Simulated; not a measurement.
All numbers below come from DFT PBE, scalar-relativistic, plane waves, PAW, and for the lanthanide a 4f-in-core norm-conserving potential. Settings: cutoff 690 eV, Γ-centred meshes spaced at most about 0.3 Å⁻¹ (2π included), Gaussian smearing. No spin polarisation.

Temperature and zero-point effects are left out.

Problem. Order these relaxed structures of CsTbF4 by energy, lowest first, with the energy over the lowest of them.
1.

```cif
data_structure
_symmetry_space_group_name_H-M 'P4/mmm'
_symmetry_Int_Tables_number 123
_cell_length_a 3.5415
_cell_length_b 3.5415
_cell_length_c 7.9571
_cell_angle_alpha 90.000
_cell_angle_beta 90.000
_cell_angle_gamma 90.000
_cell_volume 99.80
loop_
_atom_site_label
_atom_site_type_symbol
_atom_site_symmetry_multiplicity
_atom_site_Wyckoff_symbol
_atom_site_fract_x
_atom_site_fract_y
_atom_site_fract_z
_atom_site_occupancy
Cs1 Cs 1 a 0.00000 0.00000 0.00000 1
Tb1 Tb 1 d 0.50000 0.50000 0.50000 1
F1 F 2 g 0.00000 0.00000 0.63682 1
F2 F 2 h 0.50000 0.50000 0.23189 1
```

2.

```cif
data_structure
_symmetry_space_group_name_H-M 'Cmmm'
_symmetry_Int_Tables_number 65
_cell_length_a 8.7928
_cell_length_b 9.0074
_cell_length_c 3.6822
_cell_angle_alpha 90.000
_cell_angle_beta 90.000
_cell_angle_gamma 90.000
_cell_volume 291.63
loop_
_atom_site_label
_atom_site_type_symbol
_atom_site_symmetry_multiplicity
_atom_site_Wyckoff_symbol
_atom_site_fract_x
_atom_site_fract_y
_atom_site_fract_z
_atom_site_occupancy
Cs1 Cs 2 b 0.50000 0.00000 0.00000 1
Tb1 Tb 2 d 0.00000 0.00000 0.50000 1
F1 F 4 i 0.50000 0.64919 0.00000 1
F2 F 4 h 0.24280 0.00000 0.50000 1
```

3.

```cif
data_structure
_symmetry_space_group_name_H-M 'F-43m'
_symmetry_Int_Tables_number 216
_cell_length_a 10.0650
_cell_length_b 10.0650
_cell_length_c 10.0650
_cell_angle_alpha 90.000
_cell_angle_beta 90.000
_cell_angle_gamma 90.000
_cell_volume 1019.62
loop_
_atom_site_label
_atom_site_type_symbol
_atom_site_symmetry_multiplicity
_atom_site_Wyckoff_symbol
_atom_site_fract_x
_atom_site_fract_y
_atom_site_fract_z
_atom_site_occupancy
Cs1 Cs 4 b 0.50000 0.00000 0.00000 1
Tb1 Tb 4 d 0.25000 0.25000 0.75000 1
F1 F 16 e 0.13244 0.13244 0.86756 1
```

Solution. 2 (0 meV/atom), 3 (387 meV/atom), 1 (477 meV/atom). Forms: cell 2 Cmmm; cell 3 F-43m; cell 1 P4/mmm. Counting F atoms around Cs and Tb (those within 1.25 times the shortest such distance or 1.15 times the sum of covalent radii, 1.27 where that leaves under three; a plus sign parts nearer from farther groups; the shortest distance is added where it exceeds 1.18 times the sum of covalent radii): cell 2 has Cs 6, Tb 6; cell 3 has Cs 12 from 4.2 Å, Tb 4; cell 1 has Cs 10, Tb 2+8. All come from invented guesses. Shaken at random and relaxed again, cell 2 came back.

Cells without such a test can be saddle points. Some types were kept out of the candidates beforehand, so the set may lack a known form.

The lanthanide is trivalent by construction, without f bands, f moments or other valences.
